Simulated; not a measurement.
Method: DFT PBE, scalar-relativistic, plane waves, PAW. All cells share a 420 eV cutoff and Γ-centred k meshes spaced about 0.3 Å⁻¹ or finer (0.25 for metals, 2π included). Collinear spin where magnetic atoms keep a moment.

These are static total energies at zero pressure.

Compare these two cells of Na₂Fe₂S₃, each relaxed at this level.

A. (ferromagnetic moments up to 3.1 μB)

```
CELL_PARAMETERS angstrom
4.36021 0.00000 0.00000
0.00000 4.36021 0.00000
0.00000 0.00000 6.75365
ATOMIC_POSITIONS crystal
Na 0.50000 0.00000 0.91954
Na 0.00000 0.50000 0.91954
Fe 0.50000 0.00000 0.43739
Fe 0.00000 0.50000 0.43739
S 0.50000 0.50000 0.65575
S 0.00000 0.00000 0.56569
S 0.50000 0.50000 0.20326
```

B. (no moments)

```
CELL_PARAMETERS angstrom
3.46037 1.99785 4.73783
-3.46037 1.99785 4.73783
0.00000 -3.99569 4.73783
ATOMIC_POSITIONS crystal
Na 0.00000 0.00000 0.00000
Na 0.50000 0.50000 0.50000
Fe 0.69174 0.69174 0.69174
Fe 0.30826 0.30826 0.30826
S 0.50000 0.50000 0.00000
S 0.00000 0.50000 0.50000
S 0.50000 0.00000 0.50000
```

Task: Which would you expect to be lower, and how large is the difference?

Result: A is lower, by 58 meV/atom. A has space group P4mm (No. 99), 18.3 Å³/atom and no gap on its mesh; B has space group R-3m (No. 166), 28.1 Å³/atom and no gap. Counting S atoms around Fe and Na (those within 1.25 times the shortest such distance or 1.15 times the sum of covalent radii; a plus sign parts nearer from farther groups; the shortest distance is added where it is long for a bond; a slash parts the counts of unlike sites), A has Na 4+2, Fe 2+4 and B has Na 6/6 from 3.5 Å, Fe 3. Their magnetic states differ too, which can make part of the margin. The denser one is the lower, and pressure would at first widen the difference. In A, Na is surrounded by 4 S at 2.82–2.90 Å, 4 Na at 3.08 Å, 2 S at 3.23 Å, 1 Fe at 3.26 Å and 1 Fe at 3.50 Å; Fe has 2 S at 2.35 Å, 4 S at 2.63–2.69 Å, 4 Fe at 3.08 Å, 1 Na at 3.26 Å and 1 Na at 3.50 Å; S on its first site is surrounded by 4 Fe at 2.63 Å, 4 Na at 2.82 Å and 5 S at 3.06–3.14 Å; 2 more sites not described. In B, Na on its first site has 6 S at 3.46 Å; Fe is surrounded by 3 S at 2.03 Å and 1 Na at 2.73 Å; around S lie 2 Fe at 2.03 Å, 2 Na at 3.10 Å, 2 Na at 3.46 Å and 4 S at 3.46 Å; 1 more site not described. Both come from trial cells of a structure search, whose lowest cell (P-3m1, 18.2 Å³/atom) lies 95 meV/atom below the lower of the two.

The zero gap of R-3m may come from the functional, which often closes small gaps, or the cell may be a true semimetal. No Hubbard U is applied to the 3d shell of Fe. The magnetic state reached may not be the lowest. Trial moments fell under 0.15 μB along the way in R-3m; another start might hold them. Cells relaxed within their symmetry can be saddle points. Some types were kept out of the candidates beforehand, so the set may lack a known form.

Time and hardware: 4 of the runs behind this (PBE cell relaxation; inputs of 7 atoms) took 85 s to 14 min of wall time each, on one thread of Arm Neoverse V1. Launch command: `dft run input.yaml --threads 1 --pin off --max-ram 2560MiB --backend cpu --events-out ev --progress --plain --runs-dir out`. The hosts were shared, and the program was a development build.
